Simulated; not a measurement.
# LaVO3: the cost of one run

Program: an electronic-structure code. Level of theory: DFT PBE+U (U_eff = 3.2 eV on V 3d), scalar-relativistic, plane waves, PAW. These are calculated values, not measurements.

## (1) The system as given

The structure is orthorhombic, space group Pnma (No. 62). Conventional cell: a = 5.558 Å, b = 7.834 Å, c = 5.549 Å, α = 90.00°, β = 90.00°, γ = 90.00°. La (site symmetry m) is surrounded by 8 O at 2.41 to 2.77 Å. V (site symmetry -1) has 6 O at 2.00 to 2.01 Å as nearest neighbours. O (site symmetry m) is surrounded by 2 V at 2.00 Å and 2 La at 2.41 to 2.57 Å. O (site symmetry 1) has 2 V at 2.00 to 2.01 Å and 3 La at 2.45 to 2.77 Å as nearest neighbours.

Coordinates:

```
CELL_PARAMETERS angstrom
5.55810 0.00000 0.00000
0.00000 7.83421 0.00000
0.00000 0.00000 5.54862
ATOMIC_POSITIONS crystal
La 0.03180 0.25000 0.99540
La 0.46820 0.75000 0.49540
La 0.53180 0.25000 0.50460
La 0.96820 0.75000 0.00460
V 0.50000 0.00000 0.00000
V 0.00000 0.00000 0.50000
V 0.00000 0.50000 0.50000
V 0.50000 0.50000 0.00000
O 0.48760 0.25000 0.07240
O 0.01240 0.75000 0.57240
O 0.98760 0.25000 0.42760
O 0.51240 0.75000 0.92760
O 0.28480 0.03920 0.71680
O 0.21520 0.96080 0.21680
O 0.78480 0.46080 0.78320
O 0.71520 0.53920 0.28320
O 0.71520 0.96080 0.28320
O 0.78480 0.03920 0.78320
O 0.21520 0.53920 0.21680
O 0.28480 0.46080 0.71680
```

Starting moments: V 2.00 μB.

## (2) First run, at the start cell

File input.yaml:

```yaml
crystal:
  lattice:
    - [5.5581, 0.0, 0.0]
    - [0.0, 7.83421, 0.0]
    - [0.0, 0.0, 5.54862]
  atoms:
    - { symbol: La, position: [0.0318, 0.25, 0.9954] }
    - { symbol: La, position: [0.4682, 0.75, 0.4954] }
    - { symbol: La, position: [0.5318, 0.25, 0.5046] }
    - { symbol: La, position: [0.9682, 0.75, 0.0046] }
    - { symbol: V, position: [0.5, 0.0, 0.0], spin: 2.0 }
    - { symbol: V, position: [0.0, 0.0, 0.5], spin: 2.0 }
    - { symbol: V, position: [0.0, 0.5, 0.5], spin: 2.0 }
    - { symbol: V, position: [0.5, 0.5, 0.0], spin: 2.0 }
    - { symbol: O, position: [0.4876, 0.25, 0.0724] }
    - { symbol: O, position: [0.0124, 0.75, 0.5724] }
    - { symbol: O, position: [0.9876, 0.25, 0.4276] }
    - { symbol: O, position: [0.5124, 0.75, 0.9276] }
    - { symbol: O, position: [0.2848, 0.0392, 0.7168] }
    - { symbol: O, position: [0.2152, 0.9608, 0.2168] }
    - { symbol: O, position: [0.7848, 0.4608, 0.7832] }
    - { symbol: O, position: [0.7152, 0.5392, 0.2832] }
    - { symbol: O, position: [0.7152, 0.9608, 0.2832] }
    - { symbol: O, position: [0.7848, 0.0392, 0.7832] }
    - { symbol: O, position: [0.2152, 0.5392, 0.2168] }
    - { symbol: O, position: [0.2848, 0.4608, 0.7168] }
basis:
  ecutwfc: 420
  ecutrho_ratio: 4
kpoints:
  mp_grid: { grid: [3, 2, 3] }
hamiltonian:
  xc: pbe
  hubbard: { sites: [{ species: V, l: d, u_eff: 3.25 }] }
scf:
  occupations: { method: gaussian, width: 0.05 }
output:
  forces: true
  stress: true
  eigenvalues: true
  populations: true
  hubbard: { sites: [{ species: La, l: f }, { species: V, l: d }] }
magnetization:
  spin_polarized: true
```

Command:

```
$ dft run input.yaml --threads 8 --pin off --max-ram 22528MiB --backend cpu --events-out ev --progress --plain --runs-dir out
```

Q: Estimate wall time and peak memory on 8 threads of Arm Neoverse V1, shared host.

About 2.1 min, with a peak of 2.3 GiB.
